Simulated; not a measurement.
Level of theory: DFT PBE, scalar-relativistic, plane waves, PAW. All cells share a 420 eV cutoff and Γ-centred k meshes spaced at most about 0.3 Å⁻¹ (about 0.25 or finer for metals, 2π included). No spin polarisation.

Formation energies are uncorrected and refer to the elements' standard structures at the same level (N₂ as a molecule).

All energies are static (0 K, no zero-point motion). Only the structures computed here compete, so a lower one can exist. The cell is a metal run without spin; a magnetic state may lie lower.

A search for Ca2Ge3N gave 7 distinct relaxed structures. Coordination counts Ge or N atoms around Ca (for each partner element, those within 1.25 times its shortest distance or 1.15 times the sum of covalent radii, where it is the nearest in units of that sum or under 1.3). Cells relaxed within their symmetry can be saddle points.

Q: What is the best candidate for Ca2Ge3N?

A: The one with space group P-3m1 (No. 164), reached from: Li3YBi2 type (P-3m1). It has a = 3.539 Å, c = 11.354 Å, 20.5 Å³/atom, no gap on the mesh. Ca has 3 N at 2.40 Å, 3 Ca at 3.24 Å and 3 Ge at 3.36 Å; Ge on a site of symmetry 3m has 3 Ge at 2.69 Å; around Ge on a site of symmetry -3m lie 6 Ge at 2.69 Å; around N lie 6 Ca at 2.40 Å. Its energy over the elements is −0.35 eV/atom. It lies below the elements, which doesn't yet make it stable against other compounds or structures. An observed structure of this formula, if there is one, may be missing.

```cif
data_structure
_symmetry_space_group_name_H-M 'P 1'
_symmetry_Int_Tables_number 1
_cell_length_a 3.5388
_cell_length_b 3.5388
_cell_length_c 11.3541
_cell_angle_alpha 90.000
_cell_angle_beta 90.000
_cell_angle_gamma 120.000
_cell_volume 123.14
loop_
_atom_site_label
_atom_site_type_symbol
_atom_site_fract_x
_atom_site_fract_y
_atom_site_fract_z
_atom_site_occupancy
Ca1 Ca 0.66667 0.33333 0.88908 1
Ca2 Ca 0.33333 0.66667 0.11092 1
Ge1 Ge 0.66667 0.33333 0.34631 1
Ge2 Ge 0.33333 0.66667 0.65369 1
Ge3 Ge 0.00000 0.00000 0.50000 1
N1 N 0.00000 0.00000 0.00000 1
```

Q: How much higher is the P6/mmm structure with 36.0 Å³/atom and coordination Ca 3 (reached from: random cell)?

A: 0.88 eV/atom. It has no gap on its mesh. It holds Ge–Ge units of three or more atoms (shortest 2.54 Å).

Q: How much higher is the P6/mmm structure with 21.5 Å³/atom and coordination Ca 9 (reached from: HfCo3B2 type (P6/mmm))?

A: 0.84 eV/atom. It has no gap on its mesh. It holds Ge–Ge nets (shortest 2.53 Å).
